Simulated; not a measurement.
# 5 guesses for ZrZn3N2 and where they end

Method: DFT PBE, scalar-relativistic, plane waves, PAW. All cells share a 420 eV cutoff and Γ-centred k meshes spaced at most about 0.3 Å⁻¹ (about 0.25 or finer for metals, 2π included). No spin polarisation in the final relaxations.

Each guess was relaxed in cell and atoms at zero pressure, within the symmetry of its start. Temperature and zero-point effects are left out. Coordination counts N atoms around Zn and Zr (those within 1.25 times the shortest such distance or 1.15 times the sum of covalent radii, 1.27 where that leaves under three; the shortest distance is added where it exceeds 1.18 times the sum of covalent radii; a slash parts the counts of unlike sites).

| guess | made from | start group | V start (Å³/atom) | end group | V end (Å³/atom) | coordination at the end | gap on mesh (eV) | E over the lowest end (meV/atom) |
| --- | --- | --- | --- | --- | --- | --- | --- | --- |
| 1 | random cell | Cmmm | 15.0 | Cmmm | 15.6 | Zr 8 from 3.4 Å, Zn 4/4 from 2.9 Å | 0 | 1299 |
| 2 | CeGa2Ni3 type | Cmmm | 12.3 | Cmmm | 13.6 | Zr 8 from 3.2 Å, Zn 4/4 from 2.8 Å | 0 | 582 |
| 3 | random cell | P6/mmm | 13.9 | ? | ? | ? | ? | ? |
| 4 | YCo3B2 type | P6/mmm | 12.4 | P6/mmm | 12.5 | Zr 6 from 2.9 Å, Zn 4 | 0 | 270 |
| 5 | NaH2Pd3 type | Cmmm | 11.6 | Cmmm | 13.8 | Zr 2, Zn 2/4 | 0 | 0 |

Guess 3 as it starts:

```xyz
6
Lattice="3.8607 0.0000 0.0000 -1.9303 3.3434 0.0000 0.0000 0.0000 6.4771" Properties=species:S:1:pos:R:3 pbc="T T T"
Zr    0.0000    0.0000    0.0000
Zn    1.9303    0.0000    3.2385
Zn   -0.9652    1.6717    3.2385
Zn    0.9652    1.6717    3.2385
N     0.0000    0.0000    2.4155
N     0.0000    0.0000    4.0616
```

Question: Predict the end of this guess and its energy over the lowest end.

Answer: It ends in space group P6/mmm (No. 191), with a = 5.075 Å, c = 5.279 Å, 19.6 Å³/atom and no gap. It lies 0.42 eV/atom over the lowest end, above guess 4 and below guess 2. Counting N atoms around Zn and Zr, this end has Zr 2, Zn 4 from 2.6 Å and the lowest (guess 5) has Zr 2, Zn 2/4. This end holds N–N pairs (shortest 1.30 Å); in the lowest (guess 5) the shortest N–N distance is 3.21 Å.

```cif
data_structure
_symmetry_space_group_name_H-M 'P6/mmm'
_symmetry_Int_Tables_number 191
_cell_length_a 5.0752
_cell_length_b 5.0752
_cell_length_c 5.2794
_cell_angle_alpha 90.000
_cell_angle_beta 90.000
_cell_angle_gamma 120.000
_cell_volume 117.77
loop_
_atom_site_label
_atom_site_type_symbol
_atom_site_symmetry_multiplicity
_atom_site_Wyckoff_symbol
_atom_site_fract_x
_atom_site_fract_y
_atom_site_fract_z
_atom_site_occupancy
Zr1 Zr 1 a 0.00000 0.00000 0.00000 1
Zn1 Zn 3 g 0.50000 0.00000 0.50000 1
N1 N 2 e 0.00000 0.00000 0.37708 1
```

The zero of energy is the elements' standard structures at the same level (N₂ as a molecule); no fitted shifts are applied.

Question: Is the lowest end bound against the elements?

Answer: No: its formation energy is +0.08 eV/atom. It can't be a ground state, since the elements alone are lower.

Cells relaxed within their symmetry can be saddle points. A lower structure may well exist outside this small set. Some candidate types were left out of the draw beforehand, so a known form may be missing.

Timing: 5 of the runs behind this (PBE cell relaxation; inputs of 6 atoms) took 3 to 5.5 min of wall time each (median 4.4 min), on one thread of Intel Xeon at 2.5 GHz (Skylake/Cascade Lake). Launch command: `dft run input.yaml --threads 1 --pin off --max-ram 2560MiB --backend cpu --events-out ev --progress --plain --runs-dir out`. The hosts were shared, so the times are rough. The program was a development build.
